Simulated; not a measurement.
Input and command of a calculation (plane waves; scalar-relativistic PAW potentials unless the input names others):

```yaml
crystal:
  lattice:
    - [4.7282951377, 0.0, -0.0076329713]
    - [0.0, 3.0891745495, 0.0]
    - [-0.82285683, 0.0, 5.2258242001]
  atoms:
    - { symbol: Be, position: [0.1813707477, 0.5, 0.4822479052] }
    - { symbol: Be, position: [0.8161688736, 0.0, 0.9509374845] }
    - { symbol: B, position: [0.4225244467, 0.2527872768, 0.7892564426] }
    - { symbol: B, position: [0.4225244467, 0.7472127232, 0.7892564426] }
    - { symbol: B, position: [0.9966465551, 0.0, 0.3106826737] }
    - { symbol: B, position: [0.0860503145, 0.5, 0.8520338494] }
    - { symbol: B, position: [0.995072499, 0.5, 0.1555876923] }
    - { symbol: B, position: [0.0796659636, 0.0, 0.670060373] }
kpoints:
  mp_grid: { grid: [8, 12, 8] }
hamiltonian:
  xc: revpbe
scf:
  occupations: { method: gaussian, width: 0.1 }
output:
  forces: true
  eigenvalues: true
  stress: true
accuracy: high
```

```bash
dft run input.yaml --threads 1 --pin off --max-ram 2560MiB --backend cpu --events-out ev --progress --plain --runs-dir out
```

Abridged log:
```
Pseudopotentials: kind: paw
Pseudopotential: Be, paw, valence charge 2, recommended cutoff 420 eV (normal)
Pseudopotential: B, paw, valence charge 3, recommended cutoff 420 eV (normal)
Functional definition: revPBE
Crystal: 8 atoms, lattice volume = 76.312 Å³
Basis set: ecut = 420 eV, 1477 PW (Γ), exchange–correlation on 72×50×90 points (8 copies of the dense FFT grid, shifted against one another)
Bands: 19, of which v1, the nominal top of the filled ones, is band 11 counted from 1 (10 counted from 0)
Symmetry: 2 space group operations
Space group: Pm (ITA 6), of the structure as read, at distance tolerance 4.2e-5 Å
k-points: 238 of 768 (time reversal used)
Initial density: superposition of atomic densities (neutral atoms: chi_scale 0, normalization atom), corrected by the library's trained network
Initial wavefunctions: pseudopotential atomic-orbital guess
Functional: x = revpbe(κ = 1.245, μ = 0.21951497), c = pbe(β = 0.06672455)
SCF iter   1: F=—  HF=-1125.638700 eV  |F-HF|=—  |Δ(HF+E_count)|=         —  Δρ=6.57e-3  dr2=5.18e-2  ethr=1.77e-3  ⟨swp⟩=7.9  Hψ=29814  notcnv=0  defer=11
SCF iter   2: F=—  HF=-1125.636690 eV  |F-HF|=—  |Δ(HF+E_count)|=   2.01e-3  Δρ=3.20e-3  dr2=1.99e-2  ethr=2.35e-4  ⟨swp⟩=2.7  Hψ=10087  notcnv=0  defer=562
SCF iter   3: F=—  HF=-1125.631462 eV  |F-HF|=—  |Δ(HF+E_count)|=   5.23e-3  Δρ=6.48e-4  dr2=8.72e-4  ethr=9.04e-5  ⟨swp⟩=2.3  Hψ=5974  notcnv=0  defer=562
SCF iter   4: F=—  HF=-1125.631352 eV  |F-HF|=—  |Δ(HF+E_count)|=   1.10e-4  Δρ=1.87e-4  dr2=5.48e-5  ethr=3.97e-6  ⟨swp⟩=2.2  Hψ=5912  notcnv=0  defer=562
SCF iter   5: F=—  HF=-1125.631393 eV  |F-HF|=—  |Δ(HF+E_count)|=   4.13e-5  Δρ=4.48e-5  dr2=1.58e-6  ethr=2.49e-7  ⟨swp⟩=2.2  Hψ=6562  notcnv=0  defer=517
SCF iter   6: F=—  HF=-1125.631396 eV  |F-HF|=—  |Δ(HF+E_count)|=   2.30e-6  Δρ=1.30e-5  dr2=1.55e-7  ethr=7.18e-9  ⟨swp⟩=2.0  Hψ=6552  notcnv=0  defer=509
SCF iter   7: F=-1125.631396 eV  HF=-1125.631396 eV  |F-HF|=8.70e-9  |Δ(HF+E_count)|=   3.05e-7  Δρ=2.47e-6  dr2=6.16e-9  ethr=4.55e-10  ⟨swp⟩=10.4  Hψ=24828  notcnv=0
SCF iter   8: F=—  HF=-1125.631396 eV  |F-HF|=—  |Δ(HF+E_count)|=   1.11e-8  Δρ=7.28e-7  dr2=5.77e-10  ethr=2.80e-11  ⟨swp⟩=2.1  Hψ=6519  notcnv=0
SCF iter   9: F=-1125.631396 eV  HF=-1125.631396 eV  |F-HF|=1.14e-11  |Δ(HF+E_count)|=  7.72e-10  Δρ=2.38e-7  dr2=7.94e-11  ethr=1.00e-12  ⟨swp⟩=5.6  Hψ=16203  notcnv=0
SCF 1 converged in 9 iterations: F = -1125.631396 eV  dr2 = 7.94e-11
SCF converged after 9 iterations
Free energy (F): -1125.631396 eV
Harris-Foulkes:  -1125.631396 eV  (|F-HF|=1.14e-11)
Internal energy: -1125.627660 eV  (E = F + TS)
E sigma→0 (E₀):  -1125.629528 eV
Entropy (-TS):   -0.003736 eV (-0.467 meV/atom)
Fermi energy:    6.272277 eV
--- Forces (eV/Å), atoms counted from 1 ---
  atom   1  Be     0.04090191     0.00000000    -0.01231747
  atom   2  Be    -0.03179101     0.00000000    -0.01151328
  atom   3  B      0.06814632     0.00687752     0.01448038
  atom   4  B      0.06814632    -0.00687752     0.01448038
  atom   5  B     -0.02980783     0.00000000     0.00867856
  atom   6  B     -0.02634242     0.00000000     0.01936673
  atom   7  B     -0.01165495     0.00000000     0.00110338
  atom   8  B     -0.07760438     0.00000000    -0.03428152
--- Stress (GPa, compression-positive) ---
        2.002344       0.000000       0.092604
        0.000000       2.882758       0.000000
        0.092619       0.000000       2.303396
  P = ⅓ Tr σ = 2.3962 GPa (23.962 kbar)
```

Apart from outputs, empty bands and the relaxation, which only the reference makes, the input differs from a reference run on usual settings in accuracy: not typed → "high"; hamiltonian.xc: "pbe" → "revpbe"; basis.ecutwfc: 420 → not typed. The reference, at the same geometry, ended its own course with pressure 0.00 GPa, largest force 0.006 eV/Å, no gap on the mesh. This run converged in 9 SCF iterations with a total energy on another zero, pressure 2.40 GPa, largest force 0.085 eV/Å, no gap on the mesh.

Time: 38 s on 1 thread of Arm Neoverse V2, on a shared host, peak memory 0.55 GiB.